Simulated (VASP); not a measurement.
# Hg (Im-3m) in VASP: a series of runs

Runs on Hg. Level: PBE. Tasks: single point.

Everything below comes from runs of VASP 6.6.1. Logs are shortened: lines on timing, memory, paths and dates and some standing lists are left out, and cuts for length are marked.

## (1) Starting point

The structure is cubic, space group Im-3m (No. 229). Conventional cell: a = 3.892 Å, b = 3.892 Å, c = 3.892 Å, α = 90.00°, β = 90.00°, γ = 90.00°. Hg (site symmetry m-3m) is surrounded by 8 Hg at 3.37 Å.

## (2) Single point, PBE

Input file INCAR:

```
SYSTEM = Hg
ALGO = Normal ; EDIFF = 1E-6
ENCUT = 520 ; GGA = PE
ISIF = 2 ; ISMEAR = 1
LASPH = .True. ; LCHARG = .False.
LREAL = .False. ; LWAVE = .False.
NBANDS = 12 ; NELM = 100
PREC = Accurate ; SIGMA = 0.2
```

Input file KPOINTS:

```
k-points
0
Gamma
  16 16 16
  0 0 0
```

Input file POSCAR:

```
Hg
1.0
   -1.9458560311      1.9458560311      1.9458560311
    1.9458560311     -1.9458560311      1.9458560311
    1.9458560311      1.9458560311     -1.9458560311
Hg
1
Direct
    0.0000000000      0.0000000000      0.0000000000
```

Potentials or basis: VASP PAW PBE potentials, release 64 (Hg).

On the command line:

```bash
> cat potpaw_PBE.64/Hg/POTCAR > POTCAR
> mpirun -np 1 vasp_std > vasp.out
```

OUTCAR:

```text
SYSTEM = Hg
   EDIFF = 1E-6
   ENCUT = 520
   GGA = PE
   ISIF = 2
   ISMEAR = 1
   LASPH = .True.
   LREAL = .False.
   NELM = 100
   PREC = Accurate

 ion  position               nearest neighbor table
   1  0.000  0.000  0.000-

  LATTYP: Found a body centered cubic cell.
 ALAT       =     3.8917120622

  Lattice vectors:

 A1 = (  -1.9458560311,   1.9458560311,   1.9458560311)
 A2 = (   1.9458560311,  -1.9458560311,   1.9458560311)
 A3 = (   1.9458560311,   1.9458560311,  -1.9458560311)

Analysis of symmetry for initial positions (statically):
=====================================================================
 Subroutine PRICEL returns:
 Original cell was already a primitive cell.

 Routine SETGRP: Setting up the symmetry group for a
 body centered cubic supercell.

 Subroutine GETGRP returns: Found 48 space group operations
 (whereof 48 operations were pure point group operations)
 out of a pool of 48 trial point group operations.

The static configuration has the point symmetry O_h .

Analysis of symmetry for dynamics (positions and initial velocities):
=====================================================================
 Subroutine PRICEL returns:
 Original cell was already a primitive cell.

 Routine SETGRP: Setting up the symmetry group for a
 body centered cubic supercell.

 Subroutine GETGRP returns: Found 48 space group operations
 (whereof 48 operations were pure point group operations)
 out of a pool of 48 trial point group operations.

The dynamic configuration has the point symmetry O_h .

 Subroutine INISYM returns: Found 48 space group operations
 (whereof 48 operations are pure point group operations),
 and found     1 'primitive' translations

----------------------------------------------------------------------------------------

                                     Primitive cell

  volume of cell :      29.4708

  direct lattice vectors                    reciprocal lattice vectors
    -1.945856031  1.945856031  1.945856031     0.000000000  0.256956317  0.256956317
     1.945856031 -1.945856031  1.945856031     0.256956317  0.000000000  0.256956317
     1.945856031  1.945856031 -1.945856031     0.256956317  0.256956317  0.000000000

  length of vectors
     3.370321510  3.370321510  3.370321510     0.363391109  0.363391109  0.363391109

  position of ions in fractional coordinates (direct lattice)
     0.000000000  0.000000000  0.000000000

  ion indices of the primitive-cell ions
   primitive index   ion index
                 1           1

----------------------------------------------------------------------------------------

 KPOINTS: k-points

Automatic generation of k-mesh.
 Grid dimensions read from file:
 generate k-points for:   16   16   16

 Generating k-lattice:

  Cartesian coordinates                     Fractional coordinates (reciprocal lattice)
     0.000000000  0.016059770  0.016059770     0.062500000  0.000000000  0.000000000
     0.016059770  0.000000000  0.016059770     0.000000000  0.062500000  0.000000000
     0.016059770  0.016059770  0.000000000     0.000000000  0.000000000  0.062500000

  Length of vectors
     0.022711944  0.022711944  0.022711944

  Shift w.r.t. Gamma in fractional coordinates (k-lattice)
     0.000000000  0.000000000  0.000000000

 Subroutine IBZKPT returns following result:
 ===========================================

 Found    145 irreducible k-points:

 Following reciprocal coordinates:
            Coordinates               Weight
  0.000000  0.000000  0.000000      1.000000
  0.062500  0.000000  0.000000     12.000000
  0.125000  0.000000  0.000000     12.000000
  0.187500  0.000000  0.000000     12.000000
  0.250000  0.000000  0.000000     12.000000
  0.312500  0.000000  0.000000     12.000000
[... 16 lines left out ...]
  0.187500  0.187500  0.000000     24.000000
  0.250000  0.187500  0.000000     48.000000
 [... further k-points ...]
   k-points           NKPTS =    145   k-points in BZ     NKDIM =    145   number of bands    NBANDS=     12
   number of dos      NEDOS =    301   number of ions     NIONS =      1
   total plane-waves  NPLWV =  21952
   dimension x,y,z NGX =    28 NGY =   28 NGZ =   28
   dimension x,y,z NGXF=    56 NGYF=   56 NGZF=   56
   ions per type =               1
   NGX,Y,Z   is equivalent  to a cutoff of  13.81, 13.81, 13.81 a.u.
   NGXF,Y,Z  is equivalent  to a cutoff of  27.62, 27.62, 27.62 a.u.
 SYSTEM =  Hg
   PREC   = accura    normal or accurate (medium, high low for compatibility)
   ISTART =      0    job   : 0-new  1-cont  2-samecut
   ICHARG =      2    charge: 1-file 2-atom 10-const
   ISPIN  =      1    spin polarized calculation?
   LNONCOLLINEAR =      F non collinear calculations
   LSORBIT =      F    spin-orbit coupling
   LASPH  =      T    aspherical Exc in radial PAW
   ENCUT  =  520.0 eV  38.22 Ry    6.18 a.u.   6.27  6.27  6.27*2*pi/ulx,y,z
   NELM   =    100;   NELMIN=  2; NELMDL= -5     # of ELM steps
   EDIFF  = 0.1E-05   stopping-criterion for ELM
   LREAL  =      F    real-space projection
   EDIFFG = 0.1E-04   stopping-criterion for IOM
   NSW    =      0    number of steps for IOM
   IBRION =     -1    ionic relax: 0-MD 1-quasi-New 2-CG
   NFREE  =      0    steps in history (QN), initial steepest desc. (CG)
   ISIF   =      2    stress and relaxation
   ISYM   =      2    0-nonsym 1-usesym 2-fastsym
   POTIM  = 0.5000    time-step for ionic-motion
   TEBEG  =    0.0;   TEEND  =   0.0 temperature during run
   PSTRESS=    0.0 pullay stress
   NELECT =      12.0000    total number of electrons
   NUPDOWN=      -1.0000    fix difference up-down
   EMIN   =  10.00;   EMAX   =-10.00  energy-range for DOS
   EFERMI =   0.00;   METHOD = LEGACY
   ISMEAR =     1;   SIGMA  =   0.20  broadening in eV -4-tet -1-fermi 0-gaus
   EFERMI_NEDOS =   21; number of points for ismear=-14 and -15
   IALGO  =     38    algorithm
   IMIX   =      4    mixing-type and parameters
     AMIX     =   0.40;   BMIX     =  1.00
     AMIX_MAG =   1.60;   BMIX_MAG =  1.00
  volume/ion in A,a.u.               =      29.47       198.88
  Fermi-wavevector in a.u.,A,eV,Ry     =   1.213402  2.292996 20.032447  1.472343
  Thomas-Fermi vector in A             =   2.348855
   LORBIT       =      0    0 simple, 1 ext, 2 COOP (PROOUT), +10 PAW based schemes
   GGA     = PE    functional components
   LHFCALC =     F    Hartree Fock is set to
   AEXX    =    0.0000 exact exchange contribution
   IVDW    =     0    specifies the selected vdW correction
   LEPSILON=     F    determine dielectric tensor
   LRPA    =     F    only Hartree local field effects (RPA)
 non-spin polarized calculation
 Methfessel and Paxton  Order N= 1 SIGMA  =   0.20
  energy-cutoff  :      520.00
  volume of cell :       29.47
 maximum number of plane-waves:       811
 NGX is ok and might be reduce to    28
   NGX = 13   NGY = 13   NGZ = 13

 number of electron      11.9999998 magnetization

 Free energy of the ion-electron system (eV)
  ---------------------------------------------------
  ext. energy  EPLUGINS =         0.00000000
  ---------------------------------------------------
  free energy    TOTEN  =        -0.17993945 eV

  energy without entropy =       -0.17919630  energy(sigma->0) =       -0.17969173

 E-fermi :   1.1395     XC(G=0):  -9.6612

 val. band max:        1.0938902015   @ k =   0.4375   0.1250  -0.0000
 cond. band min:       1.1413963193   @ k =   0.4375   0.0625   0.0000
 fundamental gap:      0.0475061179
 Fermi energy:         1.1394687011

 k-point     1 :       0.0000    0.0000    0.0000
  band No.  band energies     occupation
      1      -6.2135      2.00000
      2      -5.2892      2.00000
      3      -5.2892      2.00000
      4      -5.2892      2.00000
      5      -4.7132      2.00000
      6      -4.7132      2.00000
      7      14.6817      0.00000
      8      14.6817      0.00000
      9      14.6817      0.00000
     10      15.6254      0.00000
     11      15.6254      0.00000
     12      15.6254      0.00000

 k-point     2 :       0.0625    0.0000    0.0000
  band No.  band energies     occupation
      1      -6.1265      2.00000
      2      -5.3002      2.00000
      3      -5.2826      2.00000
      4      -5.2558      2.00000
      5      -4.7249      2.00000
      6      -4.7128      2.00000
      7      13.6687      0.00000
      8      14.3303      0.00000
      9      14.4137      0.00000
     10      15.3249      0.00000
     11      15.5778      0.00000
     12      15.6118      0.00000

 k-point     3 :       0.1250    0.0000    0.0000
  band No.  band energies     occupation
      1      -5.8869      2.00000
      2      -5.3316      2.00000
      3      -5.2457      2.00000
      4      -5.1594      2.00000
      5      -4.7529      2.00000
      6      -4.7117      2.00000
      7      11.6309      0.00000
      8      13.5024      0.00000
      9      13.6953      0.00000
     10      14.9217      0.00000
     11      15.4579      0.00000
     12      15.8376      0.00000
[... 286 lines left out ...]
 k-point    23 :       0.1875    0.1875    0.0000
  band No.  band energies     occupation
      1      -5.5278      2.00000
      2      -5.3172      2.00000
      3      -4.9949      2.00000
      4      -4.8251      2.00000
      5      -4.6732      2.00000
      6      -3.3642      2.00000
      7       5.9713      0.00000
      8       8.1537      0.00000
      9      11.0480      0.00000
     10      15.6293      0.00000
     11      16.0565      0.00000
     12      18.4247      0.00000

 k-point    24 :       0.2500    0.1875    0.0000
  band No.  band energies     occupation
      1      -5.5604      2.00000
      2      -5.3451      2.00000
      3      -4.8995      2.00000
      4      -4.8032      2.00000
      5      -4.6318      2.00000
      6      -2.4814      2.00000
      7       4.5291     -0.00000
      8       7.1657      0.00000
      9      10.5853      0.00000
     10      15.5552      0.00000
     11      16.5601      0.00000
     12      18.8521      0.00000

 [... further k-points ...]

------------------------ aborting loop because EDIFF is reached ----------------------------------------

  FORCE on cell =-STRESS in cart. coord.  units (eV):
  Direction    XX          YY          ZZ          XY          YZ          ZX
  --------------------------------------------------------------------------------------
  -------------------------------------------------------------------------------------
  Total        0.0202142      0.0202142      0.0202142     -0.0000000      0.0000000      0.0000000
  in kB        1.0989433      1.0989433      1.0989433     -0.0000000      0.0000000      0.0000000
  external PRESSURE =       1.0989433 kB  Pullay stress =       0.0000000 kB

 VOLUME and BASIS-vectors are now :
 -----------------------------------------------------------------------------
  energy-cutoff  :      520.00
  volume of cell :       29.47
      direct lattice vectors                 reciprocal lattice vectors
    -1.945856031  1.945856031  1.945856031     0.000000000  0.256956317  0.256956317
     1.945856031 -1.945856031  1.945856031     0.256956317  0.000000000  0.256956317
     1.945856031  1.945856031 -1.945856031     0.256956317  0.256956317  0.000000000

 POSITION                                       TOTAL-FORCE (eV/Angst)
 -----------------------------------------------------------------------------------
      0.00000      0.00000      0.00000        -0.000000     -0.000000     -0.000000
 -----------------------------------------------------------------------------------
    total drift:                               -0.000000     -0.000000     -0.000000

  FREE ENERGIE OF THE ION-ELECTRON SYSTEM (eV)
  ---------------------------------------------------
  free  energy   TOTEN  =        -0.1799394464 eV

  energy  without entropy=       -0.1791963048  energy(sigma->0) =       -0.17969173
```

It took 16 s on 1 thread of Intel Xeon 6975P-C (Granite Rapids), shared host; peak memory 0.19 GiB.

What came out:

| Quantity | Value |
| --- | --- |
| Free energy | -0.1799 eV |
| Pressure | 0.1 GPa |
| Band gap on the k mesh | none (metal or under the smearing width) |

The run has no spin-orbit coupling, so splittings on Hg are missing.

## (3) Single point, PBE

Input file INCAR:

```
SYSTEM = Hg
  PREC = Accurate
  ENCUT = 520
  EDIFF = 1E-6
  ISMEAR = -1
  SIGMA = 0.15
  LREAL = .FALSE.
  LASPH = .TRUE.
  NELM = 100
  ALGO = Normal
  ISIF = 2
  LWAVE = .FALSE.
  LCHARG = .FALSE.
  GGA = PE
  NBANDS = 12
```

Input file KPOINTS:

```
Automatic mesh
0
G
  16 16 16
  0 0 0
```

POSCAR is that of step 2.

Potentials or basis: VASP PAW PBE potentials, release 64 (Hg).

On the command line:

```bash
> cat potpaw_PBE.64/Hg/POTCAR > POTCAR
> mpirun -np 1 vasp_std > vasp.out
```

Run time: 16 s. Hardware: 1 thread of Intel Xeon 6975P-C (Granite Rapids), shared host; peak memory 0.19 GiB.

The run converged. Its results:

- Free energy: -0.1877 eV
- Pressure: 0.0 GPa
- Band gap on the k mesh: none (metal or under the smearing width)

Levels at points of the mesh, in eV from the Fermi level:
```tsv
k point	band 3	band 4	band 5	band 6	band 7	band 8	band 9	band 10
(0.00, 0.00, 0.00)	-6.45	-6.45	-5.87	-5.87	13.53	13.53	13.53	14.47
(0.50, 0.00, 0.00)	-5.92	-5.85	-5.46	-1.66	-0.49	8.33	9.43	12.68
(0.50, 0.50, 0.50)	-5.56	-5.56	-5.56	1.75	3.79	3.79	3.79	9.06
```

The run has no spin-orbit coupling, so splittings on Hg are missing.
